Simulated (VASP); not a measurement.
# Nb in VASP: relaxation of the atoms with PBE

Aim: the relaxation of the atoms of Nb with PBE.

All numbers are computed with VASP 6.6.1; they aren't measurements. Logs are shortened: lines on timing, memory, paths and dates and some standing lists are left out, and cuts for length are marked.

### Step 1. The structure

The cell holds a slab with vacuum, 15 atoms: a = 4.681 Å, b = 4.681 Å, c = 28.377 Å, α = 90.00°, β = 90.00°, γ = 60.00°.

The cell was built by a generator and needn't be a form met in nature.

### Step 2. Relaxation of the atoms, PBE

INCAR reads:

```
SYSTEM = Nb
ALGO = Normal ; EDIFF = 1E-6
EDIFFG = -0.02 ; ENCUT = 520
GGA = PE ; IBRION = 2
ISIF = 2 ; ISMEAR = 1
LASPH = .TRUE. ; LCHARG = .FALSE.
LREAL = .FALSE. ; LWAVE = .FALSE.
NCORE = 4 ; NELM = 60
NSW = 30 ; PREC = Accurate
SIGMA = 0.1
```

KPOINTS reads:

```
k-points
0
G
  8 8 1
  0 0 0
```

POSCAR reads:

```
Nb
1.0
    4.6810468900      0.0000000000      0.0000000000
    2.3405234500      4.0539055200      0.0000000000
    0.0000000000      0.0000000000     28.3772057400
Nb
15
Direct
    0.3333333300      0.3333333300      0.2642966400
    0.6666666700      0.6666666700      0.2979685400
    0.0000000000      0.0000000000      0.3316404500
    0.3333333300      0.3333333300      0.3653123600
    0.6666666700      0.6666666700      0.3989842700
    0.0000000000      0.0000000000      0.4326561800
    0.3333333300      0.3333333300      0.4663280900
    0.6666666700      0.6666666700      0.5000000000
    0.0000000000      0.0000000000      0.5336719100
    0.3333333300      0.3333333300      0.5673438200
    0.6666666700      0.6666666700      0.6010157300
    0.0000000000      0.0000000000      0.6346876400
    0.3333333300      0.3333333300      0.6683595500
    0.6666666700      0.6666666700      0.7020314600
    0.0000000000      0.0000000000      0.7357033600
```

Potentials or basis: VASP PAW PBE potentials, release 64 (Nb_sv).

Command:

```sh
$ cat potpaw_PBE.64/Nb_sv/POTCAR > POTCAR
$ mpirun -np 8 vasp_std > vasp.out
```

OUTCAR:

```text
SYSTEM = Nb
   EDIFF = 1E-6
   EDIFFG = -0.02
   ENCUT = 520
   GGA = PE
   IBRION = 2
   ISIF = 2
   ISMEAR = 1
   LASPH = .TRUE.
   LREAL = .FALSE.
   NELM = 60
   NSW = 30
   PREC = Accurate

 ion  position               nearest neighbor table
   1  0.333  0.333  0.264-   4 2.87   2 2.87   2 2.87   2 2.87
   2  0.667  0.667  0.298-   1 2.87   1 2.87   1 2.87   3 2.87   3 2.87   3 2.87   5 2.87
   3  0.000  0.000  0.332-   4 2.87   2 2.87   4 2.87   2 2.87   4 2.87   2 2.87   6 2.87
   4  0.333  0.333  0.365-   1 2.87   5 2.87   5 2.87   3 2.87   3 2.87   3 2.87   5 2.87   7 2.87

   5  0.667  0.667  0.399-   4 2.87   4 2.87   6 2.87   6 2.87   6 2.87   4 2.87   2 2.87   8 2.87
[... 13 lines left out ...]
  12  0.000  0.000  0.635-  15 2.87  13 2.87  11 2.87  13 2.87  11 2.87  13 2.87  11 2.87   9 2.87

  13  0.333  0.333  0.668-  14 2.87  14 2.87  12 2.87  12 2.87  12 2.87  14 2.87  10 2.87
  14  0.667  0.667  0.702-  15 2.87  15 2.87  15 2.87  13 2.87  13 2.87  13 2.87  11 2.87
  15  0.000  0.000  0.736-  12 2.87  14 2.87  14 2.87  14 2.87

  LATTYP: Found a hexagonal cell.
 ALAT       =     4.6810468899
 C/A-ratio  =     6.0621494310

  Lattice vectors:

 A1 = (  -2.3405234500,  -4.0539055200,   0.0000000000)
 A2 = (   4.6810468900,   0.0000000000,   0.0000000000)
 A3 = (   0.0000000000,   0.0000000000,  28.3772057400)

Analysis of symmetry for initial positions (statically):
=====================================================================
 Subroutine PRICEL returns:
 Original cell was already a primitive cell.

 Routine SETGRP: Setting up the symmetry group for a
 hexagonal supercell.

 Subroutine GETGRP returns: Found 12 space group operations
 (whereof  6 operations were pure point group operations)
 out of a pool of 24 trial point group operations.

The static configuration has the point symmetry C_3v.
 The point group associated with its full space group is D_3d.

Analysis of symmetry for dynamics (positions and initial velocities):
=====================================================================
 Subroutine PRICEL returns:
 Original cell was already a primitive cell.

 Routine SETGRP: Setting up the symmetry group for a
 hexagonal supercell.

 Subroutine GETGRP returns: Found 12 space group operations
 (whereof  6 operations were pure point group operations)
 out of a pool of 24 trial point group operations.

The dynamic configuration has the point symmetry C_3v.
 The point group associated with its full space group is D_3d.

 Subroutine INISYM returns: Found 12 space group operations
 (whereof  6 operations are pure point group operations),
 and found     1 'primitive' translations

----------------------------------------------------------------------------------------

                                     Primitive cell

  volume of cell :     538.5007

  direct lattice vectors                    reciprocal lattice vectors
     4.681046890  0.000000000  0.000000000     0.213627426 -0.123337852  0.000000000
     2.340523450  4.053905520  0.000000000     0.000000000  0.246675704  0.000000000
     0.000000000  0.000000000 28.377205740     0.000000000  0.000000000  0.035239551

  length of vectors
     4.681046890  4.681046890 28.377205740     0.246675704  0.246675704  0.035239551

  position of ions in fractional coordinates (direct lattice)
     0.333333330  0.333333330  0.264296640
     0.666666670  0.666666670  0.297968540
     0.000000000  0.000000000  0.331640450
     0.333333330  0.333333330  0.365312360
     0.666666670  0.666666670  0.398984270
     0.000000000  0.000000000  0.432656180
     0.333333330  0.333333330  0.466328090
     0.666666670  0.666666670  0.500000000
     0.000000000  0.000000000  0.533671910
     0.333333330  0.333333330  0.567343820
     0.666666670  0.666666670  0.601015730
     0.000000000  0.000000000  0.634687640
     0.333333330  0.333333330  0.668359550
     0.666666670  0.666666670  0.702031460
     0.000000000  0.000000000  0.735703360

  ion indices of the primitive-cell ions
   primitive index   ion index
[... 33 lines left out ...]

  Shift w.r.t. Gamma in fractional coordinates (k-lattice)
     0.000000000  0.000000000  0.000000000

 Subroutine IBZKPT returns following result:
 ===========================================

 Found     10 irreducible k-points:

 Following reciprocal coordinates:
            Coordinates               Weight
  0.000000  0.000000  0.000000      1.000000
  0.125000 -0.000000  0.000000      6.000000
  0.250000 -0.000000  0.000000      6.000000
  0.375000 -0.000000  0.000000      6.000000
  0.500000 -0.000000  0.000000      3.000000
  0.250000  0.125000  0.000000      6.000000
  0.375000  0.125000  0.000000     12.000000
  0.500000  0.125000  0.000000     12.000000
  0.500000  0.250000  0.000000      6.000000
 -0.375000  0.250000  0.000000      6.000000
   k-points           NKPTS =     10   k-points in BZ     NKDIM =     10   number of bands    NBANDS=    118
   number of dos      NEDOS =    301   number of ions     NIONS =     15
   total plane-waves  NPLWV = 279936
   dimension x,y,z NGX =    36 NGY =   36 NGZ =  216
   dimension x,y,z NGXF=    72 NGYF=   72 NGZF=  432
   ions per type =              15
   NGX,Y,Z   is equivalent  to a cutoff of  12.79, 12.79, 12.65 a.u.
   NGXF,Y,Z  is equivalent  to a cutoff of  25.57, 25.57, 25.31 a.u.
 SYSTEM =  Nb
   PREC   = accura    normal or accurate (medium, high low for compatibility)
   ISTART =      0    job   : 0-new  1-cont  2-samecut
   ICHARG =      2    charge: 1-file 2-atom 10-const
   ISPIN  =      1    spin polarized calculation?
   LNONCOLLINEAR =      F non collinear calculations
   LSORBIT =      F    spin-orbit coupling
   LASPH  =      T    aspherical Exc in radial PAW
   ENCUT  =  520.0 eV  38.22 Ry    6.18 a.u.   8.70  8.70 52.76*2*pi/ulx,y,z
   NELM   =     60;   NELMIN=  2; NELMDL= -5     # of ELM steps
   EDIFF  = 0.1E-05   stopping-criterion for ELM
   LREAL  =      F    real-space projection
   EDIFFG = -.2E-01   stopping-criterion for IOM
   NSW    =     30    number of steps for IOM
   IBRION =      2    ionic relax: 0-MD 1-quasi-New 2-CG
   NFREE  =      1    steps in history (QN), initial steepest desc. (CG)
   ISIF   =      2    stress and relaxation
   ISYM   =      2    0-nonsym 1-usesym 2-fastsym
   POTIM  = 0.5000    time-step for ionic-motion
   TEBEG  =    0.0;   TEEND  =   0.0 temperature during run
   PSTRESS=    0.0 pullay stress
   NELECT =     195.0000    total number of electrons
   NUPDOWN=      -1.0000    fix difference up-down
   EMIN   =  10.00;   EMAX   =-10.00  energy-range for DOS
   EFERMI =   0.00;   METHOD = LEGACY
   ISMEAR =     1;   SIGMA  =   0.10  broadening in eV -4-tet -1-fermi 0-gaus
   EFERMI_NEDOS =   21; number of points for ismear=-14 and -15
   IALGO  =     38    algorithm
   IMIX   =      4    mixing-type and parameters
     AMIX     =   0.40;   BMIX     =  1.00
     AMIX_MAG =   1.60;   BMIX_MAG =  1.00
  volume/ion in A,a.u.               =      35.90       242.27
  Fermi-wavevector in a.u.,A,eV,Ry     =   1.166875  2.205074 18.525651  1.361597
  Thomas-Fermi vector in A             =   2.303382
   LORBIT       =      0    0 simple, 1 ext, 2 COOP (PROOUT), +10 PAW based schemes
   GGA     = PE    functional components
   LHFCALC =     F    Hartree Fock is set to
   AEXX    =    0.0000 exact exchange contribution
   IVDW    =     0    specifies the selected vdW correction
   LEPSILON=     F    determine dielectric tensor
   LRPA    =     F    only Hartree local field effects (RPA)
 conjugate gradient relaxation of ions
 non-spin polarized calculation
 Methfessel and Paxton  Order N= 1 SIGMA  =   0.10
  energy-cutoff  :      520.00
  volume of cell :      538.50
 maximum number of plane-waves:     14535
   NGX = 17   NGY = 17   NGZ =105

--------------------------------------- Ionic step        1  -------------------------------------------

 number of electron     195.0000003 magnetization

 Free energy of the ion-electron system (eV)
  ---------------------------------------------------
  ext. energy  EPLUGINS =         0.00000000
  ---------------------------------------------------
  free energy    TOTEN  =      -146.85482133 eV

  energy without entropy =     -146.84732675  energy(sigma->0) =     -146.85232314

------------------------ aborting loop because EDIFF is reached ----------------------------------------

  FORCE on cell =-STRESS in cart. coord.  units (eV):
  Direction    XX          YY          ZZ          XY          YZ          ZX
  --------------------------------------------------------------------------------------
  -------------------------------------------------------------------------------------
  Total       -9.7676805     -9.7676805    -10.0808071     -0.0000000      0.0000000      0.0000000
  in kB      -29.0613499    -29.0613499    -29.9929817     -0.0000000      0.0000000      0.0000000
  external PRESSURE =     -29.3718938 kB  Pullay stress =       0.0000000 kB
[... 128 lines left out ...]
  FREE ENERGIE OF THE ION-ELECTRON SYSTEM (eV)
  ---------------------------------------------------
  free  energy   TOTEN  =      -147.4805603283 eV

  energy  without entropy=     -147.4637634492  energy(sigma->0) =     -147.47496137

[... ionic steps 4 to 11 ...]

--------------------------------------- Ionic step       12  -------------------------------------------

 number of electron     194.9999995 magnetization

------------------------ aborting loop because EDIFF is reached ----------------------------------------
[... 93 lines left out ...]
--------------------------------------- Ionic step       14  -------------------------------------------

 number of electron     194.9999998 magnetization

 Free energy of the ion-electron system (eV)
  ---------------------------------------------------
  ext. energy  EPLUGINS =         0.00000000
  ---------------------------------------------------
  free energy    TOTEN  =      -147.62049121 eV

  energy without entropy =     -147.62171764  energy(sigma->0) =     -147.62090002

 E-fermi :   3.8233     XC(G=0):  -6.9925

 val. band max:        3.8106368814   @ k =   0.0000   0.0000   0.0000
 cond. band min:       3.8268179064   @ k =  -0.3750   0.2500   0.0000
 fundamental gap:      0.0161810250
 Fermi energy:         3.8233091418

 k-point     1 :       0.0000    0.0000    0.0000
  band No.  band energies     occupation
      1     -50.7487      2.00000
      2     -50.7485      2.00000
      3     -50.5833      2.00000
      4     -50.5819      2.00000
      5     -50.4865      2.00000
      6     -50.3948      2.00000
[... 1109 lines left out ...]
    108       5.3658     -0.00000
    109       5.4350     -0.00000
 [bands above 109 left out]

------------------------ aborting loop because EDIFF is reached ----------------------------------------

  FORCE on cell =-STRESS in cart. coord.  units (eV):
  Direction    XX          YY          ZZ          XY          YZ          ZX
  --------------------------------------------------------------------------------------
  -------------------------------------------------------------------------------------
  Total       -0.8065878     -0.8065878     -0.5761353     -0.0000000     -0.0000000     -0.0000000
  in kB       -2.3998053     -2.3998053     -1.7141501     -0.0000000     -0.0000000     -0.0000000
  external PRESSURE =      -2.1712536 kB  Pullay stress =       0.0000000 kB
[... 30 lines left out ...]
  FREE ENERGIE OF THE ION-ELECTRON SYSTEM (eV)
  ---------------------------------------------------
  free  energy   TOTEN  =      -147.6204912124 eV

  energy  without entropy=     -147.6217176353  energy(sigma->0) =     -147.62090002

 reached required accuracy - stopping structural energy minimisation
```

Wall time 21 min (8 MPI ranks of AMD EPYC 9R45 (Zen 5), shared host); peak memory 0.21 GiB.

Results:

```yaml
Free_energy: -147.6205 eV
Energy_gained_by_relaxing: 51.0 meV/atom
Ionic_steps: 14
Largest_force_after_relaxing: 0.015 eV/Å
Band_gap_on_the_k_mesh: none (metal or under the smearing width)
```

Forces in eV/Å, atoms in the order of the input:
```
Nb   0.000  0.000  0.011
Nb   0.000  0.000  0.000
Nb   0.000  0.000  0.008
Nb   0.000  0.000  0.015
Nb   0.000  0.000 -0.005
Nb   0.000  0.000  0.014
Nb   0.000  0.000  0.010
Nb   0.000  0.000  0.000
Nb   0.000  0.000 -0.010
Nb   0.000  0.000 -0.014
Nb   0.000  0.000  0.005
Nb   0.000  0.000 -0.015
Nb   0.000  0.000 -0.008
Nb   0.000  0.000  0.000
Nb   0.000  0.000 -0.011
```

Step by step:
```
step  energy change (eV)  largest force (eV/Å)  pressure (GPa)
   1              0.0000                1.8276           -2.94
   2             -0.4141                1.2290           -2.47
   3             -0.6257                0.5182           -1.65
   4             -0.6906                0.3113           -1.48
   5             -0.7140                0.1857           -1.26
   6             -0.7251                0.1182           -1.21
   7             -0.7316                0.2136           -1.11
   8             -0.7392                0.2111           -1.01
   9             -0.7488                0.2403           -0.70
  10             -0.7566                0.1284           -0.58
  11             -0.7599                0.1389           -0.38
  12             -0.7643                0.0857           -0.22
  13             -0.7645                0.0719           -0.19
  14             -0.7657                0.0152           -0.22
```

Final structure:
```yaml
crystal:
  lattice:
    - [4.68105, 0.00000, 0.00000]
    - [2.34052, 4.05391, 0.00000]
    - [0.00000, 0.00000, 28.37721]
  atoms:
    - { symbol: Nb, position: [0.33333, 0.33333, 0.27684] }
    - { symbol: Nb, position: [0.66667, 0.66667, 0.30239] }
    - { symbol: Nb, position: [0.00000, 0.00000, 0.33044] }
    - { symbol: Nb, position: [0.33333, 0.33333, 0.36753] }
    - { symbol: Nb, position: [0.66667, 0.66667, 0.39938] }
    - { symbol: Nb, position: [0.00000, 0.00000, 0.43199] }
    - { symbol: Nb, position: [0.33333, 0.33333, 0.46715] }
    - { symbol: Nb, position: [0.66667, 0.66667, 0.50000] }
    - { symbol: Nb, position: [0.00000, 0.00000, 0.53285] }
    - { symbol: Nb, position: [0.33333, 0.33333, 0.56801] }
    - { symbol: Nb, position: [0.66667, 0.66667, 0.60062] }
    - { symbol: Nb, position: [0.00000, 0.00000, 0.63247] }
    - { symbol: Nb, position: [0.33333, 0.33333, 0.66956] }
    - { symbol: Nb, position: [0.66667, 0.66667, 0.69761] }
    - { symbol: Nb, position: [0.00000, 0.00000, 0.72316] }
```

Levels at points of the mesh, in eV from the Fermi level:
```csv
k point,band 93,band 94,band 95,band 96,band 97,band 98,band 99,band 100,band 101,band 102
"(0.00, 0.00, 0.00)",-0.75,-0.56,-0.56,-0.41,-0.18,-0.18,-0.17,-0.01,0.15,0.15
"(0.50, 0.00, 0.00)",-0.76,-0.75,-0.62,-0.40,-0.38,-0.21,0.30,0.33,0.50,0.59
```
